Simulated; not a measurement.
Theory: DFT PBE, scalar-relativistic, plane waves, PAW. Plane waves to 420 eV, an 18×18×18 mesh through Γ for the 10-atom cell and 0.10 eV Gaussian smearing; no spin polarisation.

The zero of energy is the elements' standard structures at the same level (N₂ as a molecule); no fitted shifts are applied.

Question: Find a candidate tetragonal metal with formula Ti3Al2N5, with a formation energy near −1.40 eV/atom and about 9 Å³ per atom, in a cell of 10 atoms.

Answer: Ti3Al2N5, space group I4/mmm (No. 139). Ti on a site of symmetry 4mm has 6 N at 2.09–2.23 Å, 8 Ti at 2.88–2.94 Å and 4 Al at 3.02 Å; Ti on a site of symmetry 4/mmm has 6 N at 2.08–2.11 Å, 4 Ti at 2.94 Å and 8 Al at 2.99 Å; Al has 6 N at 2.00–2.14 Å, 4 Al at 2.94 Å and 8 Ti at 2.99–3.02 Å; N on a site of symmetry 4mm is surrounded by 1 Al at 2.00 Å and 5 Ti at 2.09–2.17 Å; 2 more sites not described.

```cif
data_structure
_symmetry_space_group_name_H-M 'P 1'
_symmetry_Int_Tables_number 1
_cell_length_a 10.8543
_cell_length_b 10.8543
_cell_length_c 10.8543
_cell_angle_alpha 164.416
_cell_angle_beta 164.416
_cell_angle_gamma 22.108
_cell_volume 92.28
loop_
_atom_site_label
_atom_site_type_symbol
_atom_site_fract_x
_atom_site_fract_y
_atom_site_fract_z
_atom_site_occupancy
Ti1 Ti 0.70342 0.70342 0.00000 1
Ti2 Ti 0.29658 0.29658 0.00000 1
Ti3 Ti 0.50000 0.50000 0.00000 1
Al1 Al 0.89937 0.89937 0.00000 1
Al2 Al 0.10063 0.10063 0.00000 1
N1 N 0.80531 0.80531 0.00000 1
N2 N 0.40103 0.40103 0.00000 1
N3 N 0.00000 0.00000 0.00000 1
N4 N 0.59897 0.59897 0.00000 1
N5 N 0.19469 0.19469 0.00000 1
```

The volume per atom is 9.23 Å³, the density is 4.82 g/cm³ and the formation energy is −1.40 eV/atom. The gap on the 18×18×18 mesh of the 10-atom cell is 0 eV (a metal).

The cell was found from a structure generator's guess, not taken from experiment. The answer needn't be unique; the calculation gave this one.

A structure relaxed within its symmetry needn't be a true minimum.

Wall times with 10 atoms in the input, where recorded: PBE single point, 29 s; PBE cell relaxation (2 runs), 2.5 to 2.7 min each. They ran on 4 threads of Arm Neoverse V1. Launch command: `dft run input.yaml --threads 4 --pin off --max-ram 8192MiB --backend cpu --events-out ev --progress --plain --runs-dir out`. Each time covers all that its run computed. The hosts were shared, so the times are rough. The program was a development build.
